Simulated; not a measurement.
The elements of this relaxed trial crystal are hidden behind letters.

```
lattice vectors (Å)
   4.1435    0.0000    0.0000
  -2.0717    3.5884    0.0000
   0.0000    0.0000   14.8446
fractional positions
X 0.6667 0.3333 0.8454
X 0.3333 0.6667 0.3454
X 0.0000 0.0000 0.5953
X 0.0000 0.0000 0.0953
X 0.6667 0.3333 0.6546
X 0.3333 0.6667 0.1546
X 0.0000 0.0000 0.4047
X 0.0000 0.0000 0.9047
Z 0.6667 0.3333 0.7500
Z 0.3333 0.0121 0.8750
Z 0.9879 0.3213 0.8750
Z 0.6787 0.6667 0.8750
Z 0.3333 0.6667 0.2500
Z 0.0121 0.3333 0.3750
Z 0.3213 0.9879 0.3750
Z 0.6667 0.6787 0.3750
Z 0.6787 0.6667 0.6250
Z 0.9879 0.3213 0.6250
Z 0.3333 0.0121 0.6250
Z 0.0000 0.0000 0.5000
Z 0.6667 0.6787 0.1250
Z 0.3213 0.9879 0.1250
Z 0.0121 0.3333 0.1250
Z 0.0000 0.0000 0.0000
```

Method: DFT PBE, scalar-relativistic, plane waves, PAW. Settings of the last relaxation (24-atom cell): 420 eV, 6×6×2 k points, Gaussian smearing of 0.02 eV, no spin polarisation.

| Quantity | Value |
| --- | --- |
| Space group | P-62c (No. 190) |
| Conventional cell | a = 4.143 Å, c = 14.845 Å |
| Volume per atom | 9.20 Å³ |
| Density | 0.66 g/cm³ |
| Energy over the elements | −0.034 eV/atom |
| Gap on the 6×6×2 mesh of the 24-atom cell | 5.91 eV |

Energies are uncorrected and count from the elements' standard states at the same level.

**Question.** X is an s-block element of period 2 and Z is an s-block element of period 1. Which elements are they?

**Answer.** X = Be, Z = H, so the formula is BeH2. Density times volume gives a mean mass of 0.66 × 9.20/1.6605 = 3.7 u per atom, and this set has 3.7 u. Among the elements that the hints allow, only these give it. Be on its first site is surrounded by 4 H at 1.42–1.43 Å; Be on its second site is surrounded by 4 H at 1.42–1.43 Å; H on a site of symmetry -6 has 2 Be at 1.42 Å; 2 more sites not described.

Kohn–Sham gaps at this level usually fall short of measured ones. A later test with randomly moved atoms led to a structure 12 meV/atom lower, so this end is a saddle point or a shallow minimum.

Wall time of the runs with 24 atoms in the input, where recorded: PBE single point, 4.3 s; PBE cell relaxation (2 runs), 18 to 58 s each. They ran on one thread of AMD EPYC 7R43 (Zen 3). Launch command: `dft run input.yaml --threads 1 --pin off --max-ram 2560MiB --backend cpu --events-out ev --progress --plain --runs-dir out`. Each time covers all that its run computed. The hosts were shared with other jobs. The program was a development build.
